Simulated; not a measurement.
The calculation used an electronic-structure code, DFT PBE, scalar-relativistic, plane waves, PAW. All cells share a 420 eV cutoff and Γ-centred k meshes spaced at most about 0.3 Å⁻¹ (about 0.25 or finer for metals, 2π included). No spin polarisation.

Energies over the elements count from the elements' standard structures at the same level, with no fitted energy shifts.

All energies are static (0 K, no zero-point motion). Larger cells and other orderings weren't all tried, so the list isn't exhaustive. Weakly bound directions are ill-defined at this level, which has no dispersion term. These runs have no spin–orbit coupling, which can matter for I. The reference form of I is held partly by dispersion forces, which this level lacks.

A search for GaAgI₃ gave 6 distinct relaxed structures. Coordination counts I atoms around Ag and Ga (those within 1.25 times the shortest such distance or 1.15 times the sum of covalent radii; the shortest distance is added where it is long for a bond). Cells relaxed within their symmetry can be saddle points.

Task: What is the best candidate for GaAgI₃?

Result: The one with space group P-31m (No. 162), reached from: HgAsO3 type (P-31m). It has a = 7.532 Å, c = 7.796 Å, 38.3 Å³/atom, no gap on the mesh. Ga has 6 I at 3.03 Å; around Ag lie 3 I at 2.75 Å and 1 Ag at 3.11 Å; around I lie 1 Ag at 2.75 Å and 2 Ga at 3.03 Å. Its energy over the elements is −0.27 eV/atom. A negative formation energy is needed for stability but isn't enough: competing phases decide. An observed structure of this formula, if there is one, may be missing.

```cif
data_structure
_symmetry_space_group_name_H-M 'P 1'
_symmetry_Int_Tables_number 1
_cell_length_a 7.5324
_cell_length_b 7.5324
_cell_length_c 7.7957
_cell_angle_alpha 90.000
_cell_angle_beta 90.000
_cell_angle_gamma 120.000
_cell_volume 383.05
loop_
_atom_site_label
_atom_site_type_symbol
_atom_site_fract_x
_atom_site_fract_y
_atom_site_fract_z
_atom_site_occupancy
Ga1 Ga 0.33333 0.66667 0.50000 1
Ga2 Ga 0.66667 0.33333 0.50000 1
Ag1 Ag 0.00000 0.00000 0.69971 1
Ag2 Ag 0.00000 0.00000 0.30029 1
I1 I 0.36377 0.00000 0.73589 1
I2 I 0.00000 0.36377 0.73589 1
I3 I 0.63623 0.63623 0.73589 1
I4 I 0.00000 0.63623 0.26411 1
I5 I 0.36377 0.36377 0.26411 1
I6 I 0.63623 0.00000 0.26411 1
```

Task: How much higher is the P4mm structure with 39.3 Å³/atom and coordination Ga 4 from 3.3 Å, Ag 6 (reached from: BaTiO3 type (P4mm))?

Result: 122 meV/atom. It has no gap on its mesh.

Task: How much higher is the R3m structure with 39.7 Å³/atom and coordination Ga 3 from 3.1 Å, Ag 6 (reached from: random cell)?

Result: 107 meV/atom. It has no gap on its mesh.
